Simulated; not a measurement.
# Sr started on a Zr site in cubic perovskite BaZrO3, 40 atoms, charge −2

Method: DFT, PBEsol, PAW, plane waves.

Command:

```sh
dft run in.yaml --threads 8 --pin off --max-ram 118750MiB --runs-dir r --events-out ev --progress --plain --backend cuda --devices 0, --max-vram 170GiB
```

The input less its lattice and atoms:

```yaml
crystal:
  symmetry: { detect: false }
kpoints:
  mp_grid: { grid: [1, 1, 1], shift: [0.25, 0.25, 0.25] }
hamiltonian:
  xc: pbesol
total_charge: -2
scf:
  occupations: { method: fermi_dirac, width: 0.01 }
relax:
  f_tol: 0.03
  max_steps: 80
  escape_saddle: false
  adjacent_minimum: "off"
output:
  forces: true
  eigenvalues: true
  populations: true
  charged_corrections: { epsilon: 40 }
```

Start:

```xyz
40
Lattice="8.3620 0.0000 0.0000 0.0000 8.3620 0.0000 0.0000 0.0000 8.3620" Properties=species:S:1:pos:R:3 pbc="T T T"
Ba    8.3343    0.0416    0.0209
Ba    0.0050    0.0113    4.1738
Ba    8.3546    4.1650    8.3579
Ba    0.0055    4.1856    4.1961
Ba    4.2183    0.0170    0.0211
Ba    4.2009    8.3432    4.1730
Ba    4.1295    4.1598    8.3595
Ba    4.1835    4.2182    4.1639
Sr    2.1001    2.0774    2.0964
Zr    2.0536    2.1093    6.2481
Zr    2.1180    6.2605    2.0761
Zr    2.1103    6.2986    6.3239
Zr    6.2741    2.0921    2.0846
Zr    6.3016    2.1079    6.2950
Zr    6.2767    6.2471    2.0749
Zr    6.2606    6.2486    6.2700
O     2.0980    2.0737    8.3577
O     2.0664    2.0695    4.2035
O     2.0896    6.2322    8.3558
O     2.1085    6.2750    4.1632
O     6.2661    2.0889    8.3586
O     6.2781    2.1164    4.1848
O     6.2728    6.3031    8.3523
O     6.2835    6.2547    4.1923
O     0.0141    2.0705    2.0550
O     8.3490    2.0765    6.2485
O     8.3360    6.2755    2.0897
O     0.0112    6.2710    6.2753
O     4.1828    2.0930    2.1008
O     4.1571    2.1029    6.2982
O     4.1914    6.2783    2.0924
O     4.1852    6.2447    6.2949
O     2.0760    8.3494    2.0912
O     2.0683    0.0049    6.2810
O     2.0877    4.1844    2.1337
O     2.1078    4.1985    6.2771
O     6.2544    0.0126    2.0685
O     6.2840    0.0392    6.2903
O     6.2886    4.1801    2.0833
O     6.2775    4.1896    6.2504
```

Steps:

```tsv
step	energy less the first (eV)	largest force component (eV/Å)
start	0.000	5.689
1	-1.906	1.787
2	-2.651	1.103
3	-3.183	0.351
4	-3.612	0.226
5	-3.718	0.034
6	-3.720	0.020
```

A structure on the way, about -2.65 eV from the start:

```xyz
40
Lattice="8.3620 0.0000 0.0000 0.0000 8.3620 0.0000 0.0000 0.0000 8.3620" Properties=species:S:1:pos:R:3 pbc="T T T"
Ba    0.0398    0.0434    0.0468
Ba    0.0342    0.0162    4.1593
Ba    0.0203    4.1582    0.0346
Ba    0.0162    4.1749    4.1535
Ba    4.1645    0.0364    0.0158
Ba    4.1521    0.0211    4.1629
Ba    4.1831    4.1640    0.0348
Ba    4.1670    4.1672    4.1791
Sr    2.1094    2.1393    2.1195
Zr    2.0956    2.0894    6.2880
Zr    2.0966    6.3017    2.0905
Zr    2.0964    6.2659    6.2757
Zr    6.2900    2.0844    2.0919
Zr    6.2837    2.0897    6.2667
Zr    6.2648    6.2750    2.0974
Zr    6.2803    6.2762    6.2824
O     2.2218    2.1299    8.2617
O     2.0449    1.8990    4.3101
O     2.1168    6.1851    8.3528
O     2.1430    6.3667    4.2076
O     6.2141    2.0658    8.3305
O     6.3653    2.1045    4.1850
O     6.2855    6.2843    0.0185
O     6.2567    6.2483    4.1844
O     8.2601    2.0313    1.8622
O     0.0003    2.1078    6.3164
O     8.3387    6.3126    2.0847
O     0.0142    6.2770    6.2546
O     4.3093    2.1068    2.0689
O     4.2077    2.1005    6.1798
O     4.1726    6.2626    2.0612
O     4.1816    6.2924    6.2894
O     1.9870    8.2804    2.0035
O     2.0739    8.3418    6.3780
O     1.9172    4.3292    2.2435
O     2.0933    4.1836    6.2031
O     6.2244    8.3384    2.1452
O     6.2701    0.0028    6.2778
O     6.2796    4.1948    2.1109
O     6.2649    4.1815    6.3190
```

End:

```xyz
40
Lattice="8.3620 0.0000 0.0000 0.0000 8.3620 0.0000 0.0000 0.0000 8.3620" Properties=species:S:1:pos:R:3 pbc="T T T"
Ba    0.0171    8.3398    0.0222
Ba    8.3118    8.3123    4.2109
Ba    8.3499    4.1335    0.0289
Ba    8.3561    4.2218    4.1948
Ba    4.1490    0.0283    0.0012
Ba    4.1370    0.0774    4.1373
Ba    4.2446    4.2159    8.3443
Ba    4.1549    4.2143    4.1604
Sr    2.0770    2.1027    2.0942
Zr    2.0815    2.1018    6.2701
Zr    2.0855    6.2664    2.0869
Zr    2.0885    6.2789    6.2783
Zr    6.2785    2.0959    2.0998
Zr    6.2647    2.0945    6.2690
Zr    6.2644    6.2799    2.0921
Zr    6.2615    6.2819    6.2754
O     2.5269    2.4169    8.1916
O     1.7983    1.6138    4.3526
O     1.9813    5.8879    8.3477
O     2.1886    6.6292    4.2180
O     5.9117    2.0226    8.3282
O     6.6571    2.1727    4.1997
O     6.3797    6.3764    8.3585
O     6.1707    6.1647    4.1907
O     8.2021    1.9986    1.5802
O     8.3497    2.1254    6.5941
O     8.3403    6.3904    2.1984
O     8.3532    6.2611    6.1607
O     4.3399    2.2246    2.5355
O     4.2143    2.0751    5.9225
O     4.1953    6.1494    1.9933
O     4.1813    6.2802    6.3971
O     2.1978    8.2040    1.6455
O     2.0842    8.3269    6.6334
O     1.9706    4.3416    2.5962
O     2.0766    4.1963    5.9356
O     6.1685    8.3525    2.1999
O     6.2877    0.0009    6.1648
O     6.3844    4.2062    1.9848
O     6.2646    4.1911    6.3771
```

The run converged.

Time: 4 s of wall time on one NVIDIA GB200 with 8 processor threads, on a host shared with other runs; peak host memory 1.7 GiB.

Question: How much energy did the relaxation gain, and which atom moved most?

Answer: 3.72 eV in 6 steps, from a start with small random displacements (the gain also holds any tilting of the ideal host); atom 17 (O) moved 0.57 Å, the median atom 0.13 Å (drift of the whole cell removed).

The one k point has no symmetry partners, which can distort the end along one axis.
